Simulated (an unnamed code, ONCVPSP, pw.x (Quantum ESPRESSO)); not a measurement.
hydrogen (H): does the ONCV potential hold in the solid?

hydrogen, optimised norm-conserving Vanderbilt (ONCV), made with ONCVPSP 4.0.1.1 (patched build) (PBE, scalar-relativistic). Core none, reference 1s1. Waves: 1s: rc 1.30 bohr, ncon 4, nbas 9, qcut 6 1/bohr, 3 projectors, debl 1.4 Ha; p scattering state at 0.37 Ha: rc 1.10 bohr, ncon 5, nbas 8, qcut 8.8 1/bohr, 2 projectors, debl 2.7 Ha. Local part: polynomial inside 0.52 bohr (lpopt 5, dvloc0 1 Ha). Core correction: none.

Crystal test: diamond H in pw.x 7.5, no spin, 15³ k-points, Fermi–Dirac smearing 0.01 Ry, cutoffs 40/160 Ry. The reference is all-electron LAPW (unnamed code) with the same functional, mesh and smearing; V0 and B0 come from Birch–Murnaghan fits to the pressures at five volumes. Errors are pseudo minus all-electron; Δ is the rms difference of the E(V) curves that follow from these fits, minima aligned, over ±6 % about the mean V0. Mesh and smearing are coarse, so the numbers serve the comparison and aren't converged zero-temperature values; the lattice is a test structure that the element need not adopt.

| V (Å³/atom) | P all-electron (GPa) | P pseudo (GPa) |
| --- | --- | --- |
| 3.256 | 4.83 | 4.17 |
| 3.341 | 2.18 | 1.58 |
| 3.427 | -0.21 | -0.76 |
| 3.513 | -2.36 | -2.86 |
| 3.598 | -4.29 | -4.76 |

All-electron: a0 = 3.013 Å (V0 = 3.42 Å³/atom), B0 = 91.2 GPa.

Pseudopotential: mean pressure error (GPa): -0.56; a0 (Å): 3.007; a0 error (%): -0.21; B0 error (%): -0.2; Δ (meV/atom): 0.4. The largest radius (1.30 bohr) exceeds half the bond length (1.23 bohr), so the spheres overlap, which is one possible source of error among others. Note: ghosts flagged at negative energy: s at -520.1 eV; GHOST(+) flags only above 600 eV. A true bound ghost makes a file unfit for plane-wave use.

**Question.** At the middle volume, how do free energy and pressure move when the wave cutoff is lowered (ecutrho kept at four times it)?

**Answer.**

```csv
cutoff (Ry),shift of F (meV/atom),shift of P (GPa)
18,+94.1,-9.71
24,+27.6,-4.62
32,+3.6,-1.03
```

The run at the middle volume (120 k-points, 7 iterations) took about 2 s on one core of a shared host (Intel(R) Xeon(R) 6975P-C, 192 threads, 1512 GiB, load 68).
